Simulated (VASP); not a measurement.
# AgBr in VASP: one cell, several levels of theory, part 2 of 2

VASP 6.6.1, plane waves, PAW. The steps go on from the part before.

### 3 r2SCAN

INCAR reads:

```
ENCUT = 520.000000
SIGMA = 0.010000
EDIFF = 1.00e-07
ALGO = Normal
METAGGA = R2SCAN
PREC = Accurate
IBRION = -1
ISIF = 2
ISMEAR = 0
NBANDS = 16
NELM = 120
NSW = 0
LASPH = .TRUE.
LCHARG = .FALSE.
LWAVE = .FALSE.
LREAL = .FALSE.
```

KPOINTS reads:

```
KPOINTS created by Atomic Simulation Environment
0
Gamma
8 8 8
0 0 0
```

KPOINTS_OPT reads:

```
special points
7
Reciprocal
0.0000000000 0.0000000000 0.0000000000 1
0.5000000000 0.0000000000 0.5000000000 1
0.6250000000 0.2500000000 0.6250000000 1
0.3750000000 0.3750000000 0.7500000000 1
0.5000000000 0.5000000000 0.5000000000 1
0.5000000000 0.2500000000 0.7500000000 1
0.0000000000 0.0000000000 0.5000000000 1
```

POSCAR reads:

```
Ag Br
 1.0000000000000000
     0.0000000000000000    2.8927333558999999    2.8927333558999999
     2.8493423555000001    0.0000000000000000    2.8927333558999999
     2.8493423555000001    2.8927333558999999    0.0000000000000000
 Ag  Br
   1   1
Cartesian
  0.0000000000000000  0.0000000000000000  0.0000000000000000
  2.8493423555000001  2.8927333558999999  2.8927333558999999
```

On the command line:

```console
$ mpirun -np 1 vasp_std
```

Printed to the terminal (iteration lines stand in OSZICAR):

```text
POSCAR found type information on POSCAR AgBr
 POSCAR found :  2 types and       2 ions
 -----------------------------------------------------------------------------
|                                                                             |
|                                                                             |
|     You enforced a specific xc type in the INCAR file but a different       |
|     I HOPE YOU KNOW WHAT YOU ARE DOING!                                     |
|                                                                             |
 -----------------------------------------------------------------------------

 LDA part: xc-table for (None), standard interpolation
 POSCAR, INCAR and KPOINTS ok, starting setup
 FFT: planning ... GRIDC
 FFT: planning ... GRID_SOFT
 FFT: planning ... GRID
 WAVECAR not read
 entering main loop
 Start KPOINTS_OPT (optional k-point list driver)
k-point batch [1-7\7]
```

OSZICAR:

```text
N       E                     dE             d eps       ncg     rms          rms(c)
DAV:   1     0.664648984486E+02    0.66465E+02   -0.84974E+03  1896   0.102E+03
DAV:   2    -0.366243229983E+02   -0.10309E+03   -0.95261E+02  2368   0.219E+02
DAV:   3    -0.402327393512E+02   -0.36084E+01   -0.36006E+01  2312   0.432E+01
DAV:   4    -0.402530911032E+02   -0.20352E-01   -0.20351E-01  2424   0.346E+00
DAV:   5    -0.402533597862E+02   -0.26868E-03   -0.26868E-03  2328   0.396E-01    0.568E+00
DAV:   6    -0.355798737451E+02    0.46735E+01   -0.35528E+00  1888   0.203E+01    0.585E+00
DAV:   7    -0.355242148357E+02    0.55659E-01   -0.14253E-01  2096   0.396E+00    0.365E+00
DAV:   8    -0.355111050586E+02    0.13110E-01   -0.11581E-01  2144   0.392E+00    0.722E-01
DAV:   9    -0.355129999932E+02   -0.18949E-02   -0.54313E-03  2320   0.672E-01    0.427E-01
DAV:  10    -0.355120554942E+02    0.94450E-03   -0.29115E-03  2200   0.648E-01    0.790E-02
DAV:  11    -0.355120896594E+02   -0.34165E-04   -0.37546E-04  2256   0.159E-01    0.458E-02
DAV:  12    -0.355120794669E+02    0.10192E-04   -0.21734E-05  2448   0.644E-02    0.225E-02
DAV:  13    -0.355120779113E+02    0.15555E-05   -0.99807E-06  2256   0.401E-02    0.378E-03
DAV:  14    -0.355120780284E+02   -0.11710E-06   -0.97343E-07  2312   0.958E-03    0.152E-03
DAV:  15    -0.355120780720E+02   -0.43570E-07   -0.31396E-08  1128   0.187E-03
   1 F= -.35512078E+02 E0= -.35512078E+02  d E =-.601903E-24
       N       E                     dE             ncg
DAV:   1     0.267646501738E+04   -0.29729E+04      232
DAV:   2     0.196709147869E+04   -0.70937E+03      280
DAV:   3     0.194380455236E+04   -0.23287E+02      280
DAV:   4     0.194366563867E+04   -0.13891E+00      280
DAV:   5     0.194366347751E+04   -0.21612E-02      296
DAV:   6     0.194366342772E+04   -0.49792E-04      272
DAV:   7     0.194366342632E+04   -0.13956E-05      296
DAV:   8     0.194366342629E+04   -0.32600E-07      224
```

Parts of OUTCAR:

```text
k-points           NKPTS =     59   k-points in BZ     NKDIM =     59   number of bands    NBANDS=     16

   NELECT =      18.0000    total number of electrons

   dimension x,y,z NGX =    30 NGY =   30 NGZ =   30
   dimension x,y,z NGXF=    60 NGYF=   60 NGZF=   60

  energy-cutoff  :      520.00
  volume of cell :       47.69
      direct lattice vectors                 reciprocal lattice vectors
     0.000000000  2.892733356  2.892733356    -0.175479089  0.172846902  0.172846902
     2.849342356  0.000000000  2.892733356     0.175479089 -0.172846902  0.172846902
     2.849342356  2.892733356  0.000000000     0.175479089  0.172846902 -0.172846902

 k-points in reciprocal lattice and weights: KPOINTS created by Atomic Simulation Env
   0.00000000  0.00000000  0.00000000       0.002
   0.12500000  0.00000000  0.00000000       0.016
   0.25000000  0.00000000  0.00000000       0.016
   0.37500000  0.00000000  0.00000000       0.016
   0.50000000  0.00000000  0.00000000       0.008
   0.12500000  0.12500000  0.00000000       0.008
   0.25000000  0.12500000  0.00000000       0.031
   0.37500000  0.12500000  0.00000000       0.031
[... 51 more k-points ...]

 E-fermi :   3.3333

 k-point     1 :       0.0000    0.0000    0.0000
  band No.  band energies     occupation
      1     -12.3371      2.00000
      2       0.4621      2.00000
      3       0.4621      2.00000
      4       0.4756      2.00000
      5       0.4834      2.00000
      6       0.4934      2.00000
      7       1.1802      2.00000
      8       1.2336      2.00000
      9       1.2336      2.00000
     10       4.4638      0.00000
     11      13.6224      0.00000
     12      13.6224      0.00000
     13      13.6675      0.00000
     14      14.8445      0.00000
     15      15.7223      0.00000
     16      15.7223      0.00000

 k-point     2 :       0.1250    0.0000    0.0000
  band No.  band energies     occupation
      1     -12.2769      2.00000
      2       0.0143      2.00000
      3       0.0472      2.00000
      4       0.0896      2.00000
      5       0.5075      2.00000
      6       0.5227      2.00000
      7       0.9637      2.00000
      8       1.7291      2.00000
      9       1.7296      2.00000
     10       5.2581      0.00000
     11      12.2993      0.00000
     12      13.2773      0.00000
     13      13.4008      0.00000
     14      14.7546      0.00000
     15      14.8354      0.00000
     16      15.2325      0.00000

 k-point     3 :       0.2500    0.0000    0.0000
  band No.  band energies     occupation
      1     -12.1253      2.00000
      2      -0.9264      2.00000
      3      -0.5266      2.00000
      4      -0.4868      2.00000
      5       0.6136      2.00000
      6       0.6207      2.00000
      7       0.9594      2.00000
      8       2.4248      2.00000
      9       2.4653      2.00000
     10       6.6141      0.00000
     11      10.8928      0.00000
     12      11.9804      0.00000
     13      12.1668      0.00000
     14      14.9530      0.00000
     15      15.1839      0.00000
     16      15.1969      0.00000

 k-point     4 :       0.3750    0.0000    0.0000
  band No.  band energies     occupation
      1     -11.9637      2.00000
      2      -1.7465      2.00000
      3      -0.8879      2.00000
      4      -0.8414      2.00000
      5       0.7221      2.00000
      6       0.7238      2.00000
      7       1.0613      2.00000
      8       2.9614      2.00000
      9       3.0413      2.00000
     10       7.3978      0.00000
     11      10.3433      0.00000
     12      10.9196      0.00000
     13      11.0876      0.00000
     14      15.3232      0.00000
     15      16.2249      0.00000
     16      16.2933      0.00000

 k-point     5 :       0.5000    0.0000    0.0000
  band No.  band energies     occupation
      1     -11.8934      2.00000
      2      -2.0502      2.00000
      3      -1.0126      2.00000
      4      -0.9642      2.00000
      5       0.7650      2.00000
      6       0.7706      2.00000
      7       1.1154      2.00000
      8       3.1679      2.00000
      9       3.2657      2.00000
     10       7.4811      0.00000
     11      10.3984      0.00000
     12      10.5265      0.00000
     13      10.6766      0.00000
     14      16.0027      0.00000
     15      17.0005      0.00000
     16      17.1282      0.00000

 k-point     6 :       0.1250    0.1250    0.0000
  band No.  band energies     occupation
      1     -12.2606      2.00000
      2      -0.4146      2.00000
      3       0.3138      2.00000
      4       0.3505      2.00000
      5       0.4242      2.00000
      6       0.4992      2.00000
      7       1.2884      2.00000
      8       1.3393      2.00000
      9       1.5916      2.00000
     10       5.5464      0.00000
     11      12.5074      0.00000
     12      12.5919      0.00000
     13      13.2639      0.00000
     14      13.3376      0.00000
     15      16.5493      0.00000
     16      16.8565      0.00000

 k-point     7 :       0.2500    0.1250    0.0000
  band No.  band energies     occupation
      1     -12.1455      2.00000
      2      -0.9597      2.00000
      3      -0.1715      2.00000
      4      -0.1139      2.00000
      5       0.4960      2.00000
      6       0.6268      2.00000
      7       1.0551      2.00000
      8       1.7281      2.00000
      9       2.2257      2.00000
     10       6.6647      0.00000
     11      10.8647      0.00000
     12      11.6920      0.00000
     13      12.8413      0.00000
     14      13.8474      0.00000
     15      16.3693      0.00000
     16      16.5557      0.00000

 k-point     8 :       0.3750    0.1250    0.0000
  band No.  band energies     occupation
      1     -11.9917      2.00000
      2      -1.4923      2.00000
      3      -0.7611      2.00000
      4      -0.6096      2.00000
      5       0.6149      2.00000
      6       0.7395      2.00000
      7       1.0445      2.00000
      8       2.3558      2.00000
      9       2.7197      2.00000
     10       7.6234      0.00000
     11       9.6168      0.00000
     12      11.3583      0.00000
     13      11.9379      0.00000
     14      14.7425      0.00000
     15      16.5244      0.00000
     16      16.9745      0.00000

 k-point     9 :       0.5000    0.1250    0.0000
  band No.  band energies     occupation
      1     -11.8903      2.00000
      2      -1.8649      2.00000
      3      -0.9689      2.00000
      4      -0.8990      2.00000
      5       0.7247      2.00000
      6       0.7784      2.00000
      7       1.0890      2.00000
      8       2.7577      2.00000
      9       2.9214      2.00000
     10       8.0302      0.00000
     11       9.1077      0.00000
     12      11.1616      0.00000
     13      11.5441      0.00000
     14      15.7000      0.00000
     15      17.1867      0.00000
     16      17.4450      0.00000

 k-point    10 :      -0.3750    0.1250   -0.0000
  band No.  band energies     occupation
      1     -11.9091      2.00000
      2      -1.8248      2.00000
      3      -0.9694      2.00000
      4      -0.8169      2.00000
      5       0.7299      2.00000
      6       0.7563      2.00000
      7       1.0922      2.00000
      8       2.4258      2.00000
      9       3.1956      2.00000
     10       8.0836      0.00000
     11       9.3318      0.00000
     12      10.9911      0.00000
     13      11.3772      0.00000
     14      15.9004      0.00000
     15      16.2589      0.00000
     16      17.5854      0.00000

 k-point    11 :      -0.2500    0.1250    0.0000
  band No.  band energies     occupation
      1     -12.0352      2.00000
      2      -1.3662      2.00000
      3      -0.8009      2.00000
      4      -0.3945      2.00000
      5       0.6317      2.00000
      6       0.6997      2.00000
      7       1.0794      2.00000
      8       1.8939      2.00000
      9       3.0294      2.00000
     10       7.4924      0.00000
     11      10.2321      0.00000
     12      11.2785      0.00000
     13      11.5632      0.00000
     14      14.6696      0.00000
     15      16.2147      0.00000
     16      16.8963      0.00000

 k-point    12 :      -0.1250    0.1250   -0.0000
  band No.  band energies     occupation
      1     -12.1865      2.00000
      2      -0.6606      2.00000
      3      -0.4404      2.00000
      4       0.0726      2.00000
      5       0.5452      2.00000
      6       0.6029      2.00000
      7       1.1702      2.00000
      8       1.4158      2.00000
      9       2.4628      2.00000
     10       6.2438      0.00000
     11      11.6821      0.00000
     12      11.8063      0.00000
     13      12.7760      0.00000
     14      13.9574      0.00000
     15      15.7953      0.00000
     16      16.1745      0.00000

[... the tables of k-points 13 to 59 left out ...]

  Total        0.3136681      0.1521248      0.1521248      0.0000000      0.0000000     -0.0000000
  in kB       10.5387604      5.1111559      5.1111559      0.0000000      0.0000000     -0.0000000
  external PRESSURE =       6.9203574 kB  Pullay stress =       0.0000000 kB

 POSITION                                       TOTAL-FORCE (eV/Angst)
 -----------------------------------------------------------------------------------
      0.00000      0.00000      0.00000         0.000000     -0.000000      0.000000
      2.84934      2.89273      2.89273         0.000000      0.000000     -0.000000
 -----------------------------------------------------------------------------------
    total drift:                               -0.000000      0.000000      0.000000

  FREE ENERGIE OF THE ION-ELECTRON SYSTEM (eV)
  ---------------------------------------------------
  free  energy   TOTEN  =       -35.5120780720 eV

  energy  without entropy=      -35.5120780720  energy(sigma->0) =      -35.51207807
```

Hardware: 1 MPI rank of Intel Xeon 6975P-C, shared host.

The levels at the points of KPOINTS_OPT are read from vasprun.xml.

Near the gap, in eV above the top of the last filled band v; c is the band after it:

```
point    v−1      v     c    c+1
    Γ  -2.03  -2.03  1.20  10.36
    X  -2.40  -2.28  2.12   7.41
    U  -2.00  -1.21  3.48   7.27
    K  -2.00  -1.21  3.48   7.27
    L  -0.10   0.00  4.22   7.13
    W  -2.27  -1.47  4.35   7.87
```

The r2SCAN gap is 1.20 eV and indirect (L to Γ), with 3.23 eV as the least direct one. Pressure: 0.69 GPa; the forces vanish within 0.01 eV/Å.

### 4 Results

What follows sums up all 2 parts.

| level | gap (eV) | pressure (GPa) | unnamed code: gap (eV) | unnamed code: pressure (GPa) |
| --- | --- | --- | --- | --- |
| PBE | 0.63 | 1.87 | 0.63 | 1.93 |
| r2SCAN | 1.20 | 0.69 | 1.25 | 0.72 |

What this shows: The gap runs from 0.63 eV (PBE) to 1.20 eV (r2SCAN). The pressure is highest with PBE (1.9 GPa) and lowest with r2SCAN (0.7 GPa), which orders the cells that they would relax to. The two programs agree on the gap within 0.06 eV, far less than the spread between functionals. Each program uses its own PAW datasets and cutoff. VASP's cell holds 18 valence electrons and the unnamed code's 26.

Wall-clock times with 2 atoms in the input: PBE single point, 19 s; r2SCAN single point, 85 s. They ran on one MPI rank of Intel Xeon 6975P-C. Each time covers all that its run computed. The machines were shared with other jobs, which can slow a run.
